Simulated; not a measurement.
# AlSi23HO48 (Al on Si with H in quartz, 72-site cell, oxygen 1): the cost of one run

Computed with an electronic-structure code (DFT PBE, scalar-relativistic, plane waves, PAW, unless a step's input says otherwise).

## 1. The system as given

It takes space group P1 (No. 1, triclinic). The conventional cell has a = 9.832 Å, b = 9.832 Å, c = 10.818 Å, α = 90.00°, β = 90.00°, γ = 120.00°. H (site symmetry 1) has 1 O at 0.97 Å as nearest neighbours. Around O (site symmetry 1) lie 1 H at 0.97 Å. Al (site symmetry 1) is surrounded by 4 O at 1.61 Å. Si (site symmetry 1) is surrounded by 4 O at 1.61 Å. O (site symmetry 1) is surrounded by 1 Al at 1.61 Å and 1 Si at 1.61 Å. O (site symmetry 1) has 2 Si at 1.61 Å as nearest neighbours. Only part of the 73 independent sites is listed.

As a file:

```cif
data_structure
_symmetry_space_group_name_H-M 'P 1'
_symmetry_Int_Tables_number 1
_cell_length_a 9.8316
_cell_length_b 9.8316
_cell_length_c 10.8182
_cell_angle_alpha 90.000
_cell_angle_beta 90.000
_cell_angle_gamma 120.000
_cell_volume 905.60
loop_
_atom_site_label
_atom_site_type_symbol
_atom_site_fract_x
_atom_site_fract_y
_atom_site_fract_z
_atom_site_occupancy
H1 H 0.37601 0.86292 0.15316 1
O1 O 0.29290 0.86600 0.10717 1
Al1 Al 0.26515 0.00000 0.16667 1
Si1 Si 0.23485 0.73485 0.00000 1
O2 O 0.42690 0.13400 0.22617 1
O3 O 0.63400 0.92690 0.27383 1
O4 O 0.42690 0.63400 0.22617 1
O5 O 0.36600 0.79290 0.39283 1
O6 O 0.20710 0.57310 0.05950 1
Si2 Si 0.50000 0.76515 0.33333 1
O7 O 0.36600 0.79290 0.89283 1
O8 O 0.70710 0.07310 0.05950 1
O9 O 0.13400 0.92690 0.27383 1
Si3 Si 0.26515 0.50000 0.16667 1
Si4 Si 0.76515 0.00000 0.16667 1
O10 O 0.20710 0.07310 0.05950 1
O11 O 0.07310 0.70710 0.94050 1
O12 O 0.57310 0.20710 0.94050 1
O13 O 0.57310 0.70710 0.94050 1
Si5 Si 0.00000 0.76515 0.33333 1
O14 O 0.92690 0.63400 0.22617 1
O15 O 0.13400 0.42690 0.27383 1
Si6 Si 0.50000 0.76515 0.83333 1
Si7 Si 0.73485 0.23485 0.00000 1
Si8 Si 0.23485 0.73485 0.50000 1
Si9 Si 0.50000 0.26515 0.33333 1
O16 O 0.07310 0.70710 0.44050 1
O17 O 0.79290 0.86600 0.10717 1
O18 O 0.57310 0.20710 0.44050 1
O19 O 0.57310 0.70710 0.44050 1
O20 O 0.29290 0.36600 0.10717 1
Si10 Si 0.73485 0.73485 0.00000 1
O21 O 0.79290 0.36600 0.10717 1
O22 O 0.63400 0.92690 0.77383 1
O23 O 0.92690 0.13400 0.22617 1
Si11 Si 0.00000 0.76515 0.83333 1
Si12 Si 0.23485 0.23485 0.00000 1
Si13 Si 0.50000 0.26515 0.83333 1
O24 O 0.13400 0.92690 0.77383 1
O25 O 0.63400 0.42690 0.27383 1
O26 O 0.29290 0.86600 0.60717 1
O27 O 0.36600 0.29290 0.39283 1
O28 O 0.20710 0.57310 0.55950 1
O29 O 0.36600 0.29290 0.89283 1
Si14 Si 0.73485 0.23485 0.50000 1
O30 O 0.42690 0.13400 0.72617 1
Si15 Si 0.76515 0.50000 0.16667 1
O31 O 0.86600 0.29290 0.39283 1
O32 O 0.70710 0.07310 0.55950 1
O33 O 0.42690 0.63400 0.72617 1
O34 O 0.86600 0.29290 0.89283 1
O35 O 0.86600 0.79290 0.39283 1
O36 O 0.70710 0.57310 0.05950 1
O37 O 0.20710 0.07310 0.55950 1
O38 O 0.86600 0.79290 0.89283 1
Si16 Si 0.00000 0.26515 0.33333 1
O39 O 0.13400 0.42690 0.77383 1
Si17 Si 0.26515 0.00000 0.66667 1
Si18 Si 0.73485 0.73485 0.50000 1
Si19 Si 0.23485 0.23485 0.50000 1
O40 O 0.07310 0.20710 0.94050 1
O41 O 0.92690 0.63400 0.72617 1
Si20 Si 0.26515 0.50000 0.66667 1
Si21 Si 0.00000 0.26515 0.83333 1
Si22 Si 0.76515 0.00000 0.66667 1
O42 O 0.63400 0.42690 0.77383 1
O43 O 0.07310 0.20710 0.44050 1
O44 O 0.79290 0.86600 0.60717 1
O45 O 0.92690 0.13400 0.72617 1
O46 O 0.29290 0.36600 0.60717 1
O47 O 0.79290 0.36600 0.60717 1
O48 O 0.70710 0.57310 0.55950 1
Si23 Si 0.76515 0.50000 0.66667 1
```

## 2. Relaxing the atoms: AlSi23HO48 defect cell, no spin

File input.yaml:

```yaml
crystal:
  lattice:
    - [9.8316, 0.0, 0.0]
    - [-4.9158, 8.51441536, 0.0]
    - [0.0, 0.0, 10.8182]
  atoms:
    - { symbol: H, position: [0.37601126, 0.8629236, 0.15316186] }
    - { symbol: O, position: [0.2929, 0.866, 0.10716667] }
    - { symbol: Al, position: [0.26515, 0.0, 0.16666667] }
    - { symbol: Si, position: [0.23485, 0.73485, 0.0] }
    - { symbol: O, position: [0.4269, 0.134, 0.22616667] }
    - { symbol: O, position: [0.634, 0.9269, 0.27383333] }
    - { symbol: O, position: [0.4269, 0.634, 0.22616667] }
    - { symbol: O, position: [0.366, 0.7929, 0.39283333] }
    - { symbol: O, position: [0.2071, 0.5731, 0.0595] }
    - { symbol: Si, position: [0.5, 0.76515, 0.33333333] }
    - { symbol: O, position: [0.366, 0.7929, 0.89283333] }
    - { symbol: O, position: [0.7071, 0.0731, 0.0595] }
    - { symbol: O, position: [0.134, 0.9269, 0.27383333] }
    - { symbol: Si, position: [0.26515, 0.5, 0.16666667] }
    - { symbol: Si, position: [0.76515, 0.0, 0.16666667] }
    - { symbol: O, position: [0.2071, 0.0731, 0.0595] }
    - { symbol: O, position: [0.0731, 0.7071, 0.9405] }
    - { symbol: O, position: [0.5731, 0.2071, 0.9405] }
    - { symbol: O, position: [0.5731, 0.7071, 0.9405] }
    - { symbol: Si, position: [0.0, 0.76515, 0.33333333] }
    - { symbol: O, position: [0.9269, 0.634, 0.22616667] }
    - { symbol: O, position: [0.134, 0.4269, 0.27383333] }
    - { symbol: Si, position: [0.5, 0.76515, 0.83333333] }
    - { symbol: Si, position: [0.73485, 0.23485, 0.0] }
    - { symbol: Si, position: [0.23485, 0.73485, 0.5] }
    - { symbol: Si, position: [0.5, 0.26515, 0.33333333] }
    - { symbol: O, position: [0.0731, 0.7071, 0.4405] }
    - { symbol: O, position: [0.7929, 0.866, 0.10716667] }
    - { symbol: O, position: [0.5731, 0.2071, 0.4405] }
    - { symbol: O, position: [0.5731, 0.7071, 0.4405] }
    - { symbol: O, position: [0.2929, 0.366, 0.10716667] }
    - { symbol: Si, position: [0.73485, 0.73485, 0.0] }
    - { symbol: O, position: [0.7929, 0.366, 0.10716667] }
    - { symbol: O, position: [0.634, 0.9269, 0.77383333] }
    - { symbol: O, position: [0.9269, 0.134, 0.22616667] }
    - { symbol: Si, position: [0.0, 0.76515, 0.83333333] }
    - { symbol: Si, position: [0.23485, 0.23485, 0.0] }
    - { symbol: Si, position: [0.5, 0.26515, 0.83333333] }
    - { symbol: O, position: [0.134, 0.9269, 0.77383333] }
    - { symbol: O, position: [0.634, 0.4269, 0.27383333] }
    - { symbol: O, position: [0.2929, 0.866, 0.60716667] }
    - { symbol: O, position: [0.366, 0.2929, 0.39283333] }
    - { symbol: O, position: [0.2071, 0.5731, 0.5595] }
    - { symbol: O, position: [0.366, 0.2929, 0.89283333] }
    - { symbol: Si, position: [0.73485, 0.23485, 0.5] }
    - { symbol: O, position: [0.4269, 0.134, 0.72616667] }
    - { symbol: Si, position: [0.76515, 0.5, 0.16666667] }
    - { symbol: O, position: [0.866, 0.2929, 0.39283333] }
    - { symbol: O, position: [0.7071, 0.0731, 0.5595] }
    - { symbol: O, position: [0.4269, 0.634, 0.72616667] }
    - { symbol: O, position: [0.866, 0.2929, 0.89283333] }
    - { symbol: O, position: [0.866, 0.7929, 0.39283333] }
    - { symbol: O, position: [0.7071, 0.5731, 0.0595] }
    - { symbol: O, position: [0.2071, 0.0731, 0.5595] }
    - { symbol: O, position: [0.866, 0.7929, 0.89283333] }
    - { symbol: Si, position: [0.0, 0.26515, 0.33333333] }
    - { symbol: O, position: [0.134, 0.4269, 0.77383333] }
    - { symbol: Si, position: [0.26515, 0.0, 0.66666667] }
    - { symbol: Si, position: [0.73485, 0.73485, 0.5] }
    - { symbol: Si, position: [0.23485, 0.23485, 0.5] }
    - { symbol: O, position: [0.0731, 0.2071, 0.9405] }
    - { symbol: O, position: [0.9269, 0.634, 0.72616667] }
    - { symbol: Si, position: [0.26515, 0.5, 0.66666667] }
    - { symbol: Si, position: [0.0, 0.26515, 0.83333333] }
    - { symbol: Si, position: [0.76515, 0.0, 0.66666667] }
    - { symbol: O, position: [0.634, 0.4269, 0.77383333] }
    - { symbol: O, position: [0.0731, 0.2071, 0.4405] }
    - { symbol: O, position: [0.7929, 0.866, 0.60716667] }
    - { symbol: O, position: [0.9269, 0.134, 0.72616667] }
    - { symbol: O, position: [0.2929, 0.366, 0.60716667] }
    - { symbol: O, position: [0.7929, 0.366, 0.60716667] }
    - { symbol: O, position: [0.7071, 0.5731, 0.5595] }
    - { symbol: Si, position: [0.76515, 0.5, 0.66666667] }
scf:
  occupations: { method: fixed }
output:
  forces: true
  stress: false
  eigenvalues: true
kpoints:
  mp_grid: { grid: [1, 1, 1] }
hamiltonian:
  xc: pbe
relax:
  f_tol: 0.01
  max_steps: 100
```

The run is started by

```console
$ dft run input.yaml --threads 8 --pin off --max-ram 16384MiB --backend cpu --events-out ev --progress --plain --runs-dir out
```

What time and memory should one allow on 8 threads of AMD EPYC 9R14 (Zen 4), shared host?

About 48 s, with a peak of 1.2 GiB.
